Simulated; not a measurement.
# Ge started on an Al site next to an Al vacancy in wurtzite AlN, 95 atoms, charge +1

All numbers come from an electronic-structure code (PAW, plane waves, no spin–orbit coupling) at the single k point (¼, ¼, ¼) without its symmetry partners. The atoms were relaxed with PBEsol in a fixed cell; other functionals are single points on those atoms unless said otherwise. The valence top and gap of the host come from its small cell on a dense mesh, with the band extrema sought between the mesh points, lined up by the mean potential, PBEsol gap 4.09 eV, HSE06 gap 5.54 eV. The charge correction uses an assumed dielectric constant of 8.5.

Relaxed structure:

```
Al N Ge
1.0
     9.34145    0.00000    0.00000
     0.00000   10.78657    0.00000
     0.00000    0.00000    9.96706
Al N Ge
46 48 1
Direct
  0.16230 0.08217 0.25085
  0.16605 0.08281 0.74784
  0.99860 0.33067 0.25078
  0.99979 0.33323 0.74855
  0.50438 0.08217 0.25098
  0.50040 0.08281 0.74829
  0.33132 0.33254 0.74617
  0.16771 0.58696 0.25073
  0.16616 0.58420 0.74866
  0.99912 0.83359 0.24925
  0.99985 0.83356 0.74918
  0.83359 0.08269 0.24855
  0.83362 0.08303 0.74973
  0.66736 0.33092 0.24848
  0.66916 0.33253 0.75014
  0.49860 0.58634 0.24825
  0.50029 0.58621 0.75006
  0.33333 0.83503 0.24847
  0.33322 0.83410 0.74955
  0.83344 0.58303 0.24855
  0.83369 0.58372 0.75012
  0.66748 0.83371 0.24913
  0.66698 0.83380 0.74953
  0.99979 0.16640 0.50015
  0.00003 0.16662 0.99804
  0.33377 0.16521 0.49741
  0.33332 0.16678 0.99404
  0.16529 0.41826 0.49732
  0.16737 0.41661 0.99588
  0.99956 0.66771 0.49938
  0.00031 0.66670 0.99885
  0.66693 0.16457 0.50081
  0.66669 0.16636 0.99837
  0.49873 0.41630 0.99795
  0.33110 0.66844 0.50057
  0.33299 0.66733 0.99863
  0.16661 0.91662 0.49913
  0.16642 0.91711 0.99840
  0.83543 0.41829 0.50027
  0.83354 0.41652 0.99899
  0.66941 0.66793 0.50029
  0.66662 0.66660 0.99908
  0.50017 0.91624 0.49957
  0.50019 0.91702 0.99848
  0.83339 0.91703 0.49932
  0.83339 0.91640 0.99870
  0.99932 0.16623 0.18945
  0.99957 0.16673 0.69000
  0.33339 0.14451 0.18158
  0.33355 0.16592 0.68939
  0.14765 0.42683 0.18342
  0.16581 0.41757 0.68955
  0.99945 0.66741 0.18996
  0.99949 0.66703 0.68983
  0.66753 0.16629 0.18989
  0.66698 0.16701 0.69008
  0.51675 0.42568 0.18510
  0.50160 0.41778 0.68886
  0.33343 0.66843 0.19008
  0.33353 0.66711 0.69005
  0.16571 0.91623 0.18970
  0.16663 0.91635 0.68946
  0.83298 0.41594 0.19042
  0.83324 0.41717 0.68987
  0.66680 0.66748 0.19040
  0.66710 0.66687 0.69007
  0.50092 0.91645 0.18970
  0.50021 0.91639 0.68982
  0.83323 0.91665 0.18987
  0.83322 0.91696 0.68986
  0.16625 0.08381 0.44041
  0.16589 0.08332 0.93804
  0.99948 0.33279 0.44061
  0.99972 0.33314 0.93887
  0.50103 0.08319 0.44055
  0.50090 0.08325 0.93833
  0.33455 0.33446 0.45270
  0.33368 0.33346 0.93793
  0.16664 0.58468 0.44063
  0.16701 0.58398 0.93897
  0.99974 0.83395 0.43987
  0.99996 0.83333 0.93990
  0.83309 0.08402 0.43957
  0.83319 0.08322 0.94020
  0.66544 0.33404 0.44109
  0.66642 0.33322 0.93941
  0.50004 0.58270 0.44106
  0.49956 0.58346 0.93932
  0.33384 0.83352 0.43951
  0.33335 0.83387 0.94019
  0.83333 0.58330 0.43967
  0.83329 0.58313 0.94077
  0.66651 0.83310 0.43991
  0.66663 0.83309 0.94012
  0.49891 0.41667 0.49790
```

Chemical potentials μ are those of reference phases of the elements at zero temperature by the same functional (the usual solids, diamond for C, grey Sn, and the molecules H2, N2, O2, F2, Cl2, Br2 and S8).

| functional | E(defect) − E(host) − Σ nμ + q·E_VBM (eV) | monopole (eV) | alignment (eV) | formation energy at E_F = VBM (eV) | moment (μB) | wall time, shared host |
| --- | --- | --- | --- | --- | --- | --- |
| PBEsol | 10.20 | 0.24 | -0.16 | 10.28 | 1.0 (absolute 3.0) | 5.4 s on NVIDIA GB200 (relaxation) |
| HSE06 | 9.79 | 0.24 | -0.14 | 9.89 | 1.0 (absolute 3.1) | 27 s on NVIDIA GB200 |

HSE06 one-electron levels near the gap (the ten most localised at most), from the host's valence top, not corrected for the charge's images:

| level (eV) | spin | filling | atoms sharing it | element of the atom with most weight |
| --- | --- | --- | --- | --- |
| -0.26 | down | 1.00 | 50.6 | spread |
| -0.25 | up | 1.00 | 52.2 | spread |
| -0.20 | up | 1.00 | 44.7 | spread |
| -0.19 | down | 1.00 | 45.8 | spread |
| 0.34 | up | 1.00 | 3.1 | N |
| 0.40 | down | 1.00 | 3.2 | N |
| 2.09 | up | 0.00 | 2.2 | N |
| 2.16 | down | 0.00 | 4.2 | N |
| 2.57 | down | 0.00 | 3.4 | N |

PBEsol tends to spread a hole over several anions where a hybrid would trap it on one, and single points on PBEsol atoms lack that distortion.

All elements are taken at their own reference at once; growth conditions shift these energies, within the limits that competing phases set.

One k point and a cell of this size can leave errors of several tenths of an eV in such numbers.
